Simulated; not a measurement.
The calculation used DFT PBE, scalar-relativistic, plane waves, PAW. Settings: cutoff 420 eV, Γ-centred meshes spaced at most about 0.3 Å⁻¹, and about 0.25 Å⁻¹ or finer for metals (2π included), Gaussian smearing. No spin polarisation.

Each guess is relaxed in cell and atoms at zero pressure, on a coarse mesh first where it starts far from rest and then on a converged one. The steps can't lower the symmetry of the start, but it can rise. Energies are static (0 K, no zero-point motion).

Two unrelaxed guesses for Sc3BN2:

Guess 1.

Space group P6mm (No. 183). a = 4.020 Å, b = 4.020 Å, c = 5.722 Å, α = 90.00°, β = 90.00°, γ = 120.00°
```tsv
atom	site	symmetry	x	y	z
Sc	2b	3m.	0.3333	0.6667	0.7601
Sc	1a	6mm	0.0000	0.0000	0.8835
B	1a	6mm	0.0000	0.0000	0.2079
N	2b	3m.	0.3333	0.6667	0.3189
```

Guess 2.

Space group P4mm (No. 99). a = 4.472 Å, b = 4.472 Å, c = 4.983 Å, α = 90.00°, β = 90.00°, γ = 90.00°
| atom | site | symmetry | x | y | z |
| --- | --- | --- | --- | --- | --- |
| Sc | 2c | 2mm. | 0.5000 | 0.0000 | 0.5498 |
| Sc | 1a | 4mm | 0.0000 | 0.0000 | 0.9601 |
| B | 1a | 4mm | 0.0000 | 0.0000 | 0.6149 |
| N | 2c | 2mm. | 0.5000 | 0.0000 | 0.1455 |

Question: Where do they end, and which end is lower?

Answer: Guess 2 ends lower, by 237 meV/atom. Guess 1: P6mm at 13.3 Å³/atom → P6/mmm at 13.1 Å³/atom; Guess 2: P4mm at 16.6 Å³/atom → P4/mmm at 16.7 Å³/atom. Counting B or N atoms around Sc (for each partner element, those within 1.25 times its shortest distance or 1.15 times the sum of covalent radii, where it is the nearest in units of that sum or under 1.3; a plus sign parts groups by distance over the sum of covalent radii; a slash parts the counts of unlike sites), the end of guess 1 has Sc 2+3/2+6 and the end of guess 2 has Sc 4/2+4. End of guess 1. Conventional cell: a = 4.576 Å, c = 4.336 Å. Around Sc on a site of symmetry -6m2 lie 2 N at 2.17 Å, 3 Sc at 2.64 Å and 3 B at 2.64 Å; around B lie 2 Sc at 2.17 Å and 6 Sc at 2.64 Å; around N lie 2 Sc at 2.17 Å, 3 N at 2.64 Å and 3 Sc at 2.64 Å; 1 more site not described. End of guess 2. Conventional cell: a = 4.847 Å, c = 4.274 Å. Around Sc on a site of symmetry mmm lie 2 N at 2.14 Å and 2 B at 2.42 Å; B is surrounded by 2 Sc at 2.14 Å and 4 Sc at 2.42 Å; N has 2 Sc at 2.14 Å and 2 Sc at 2.42 Å; 1 more site not described.

Ends held by symmetry can be saddle points. Neither end is the lowest form computed: that has space group P6/mmm (No. 191) and lies 291 meV/atom below the better end. Some candidate types were left out of the draw beforehand, so a known form may be missing.
